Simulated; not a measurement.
All numbers below come from DFT PBE, scalar-relativistic, plane waves, PAW. All cells share a 420 eV cutoff and Γ-centred k meshes spaced at most about 0.3 Å⁻¹ (about 0.25 or finer for metals, 2π included). No spin polarisation in the final relaxations.

Temperature and zero-point effects are left out. All come from trial cells, and lower structures may exist.

Question: Order these relaxed structures of AgIrC₆N₆ by energy, lowest first, with the energy over the lowest of them.
1.

```
Ag Ir C N
1.0
     0.00000    5.36468    5.36468
     5.36468    0.00000    5.36468
     5.36468    5.36468    0.00000
Ag Ir C N
1 1 6 6
Cartesian
  0.0000 0.0000 0.0000
  5.3647 5.3647 5.3647
  2.2103 5.3647 5.3647
  5.3647 2.2103 5.3647
  5.3647 5.3647 2.2103
  8.5190 5.3647 5.3647
  5.3647 8.5190 5.3647
  5.3647 5.3647 8.5190
  3.3740 5.3647 5.3647
  5.3647 3.3740 5.3647
  5.3647 5.3647 3.3740
  7.3553 5.3647 5.3647
  5.3647 7.3553 5.3647
  5.3647 5.3647 7.3553
```

2.

```
Ag Ir C N
1.0
     0.00000    5.34059    5.34059
     5.34059    0.00000    5.34059
     5.34059    5.34059    0.00000
Ag Ir C N
1 1 6 6
Direct
  0.50000 0.50000 0.50000
  0.00000 0.00000 0.00000
  0.81138 0.18862 0.18862
  0.18862 0.81138 0.18862
  0.18862 0.18862 0.81138
  0.18862 0.81138 0.81138
  0.81138 0.18862 0.81138
  0.81138 0.81138 0.18862
  0.70238 0.29762 0.29762
  0.29762 0.70238 0.29762
  0.29762 0.29762 0.70238
  0.29762 0.70238 0.70238
  0.70238 0.29762 0.70238
  0.70238 0.70238 0.29762
```

Answer: 2 (0 meV/atom), 1 (142 meV/atom). Forms: 2 Fm-3m; 1 Fm-3m. Even the lowest lies +0.58 eV/atom against the elements.

These runs have no spin–orbit coupling, which can matter for Ir. Cells relaxed within their symmetry can be saddle points. Some candidate types were left out of the draw beforehand, so a known form may be missing.

Of two of the runs behind this (PBE cell relaxation; inputs of 14 atoms), the shorter needed 37 s of wall time and the longer 46 s, on one thread of AMD EPYC 7B13 (Zen 3) or Intel Xeon Platinum 8581C (Emerald Rapids). Launch command: `dft run input.yaml --threads 1 --pin off --max-ram 2560MiB --backend cpu --events-out ev --progress --plain --runs-dir out`. The hosts were shared, so the times are rough. The program was a development build.
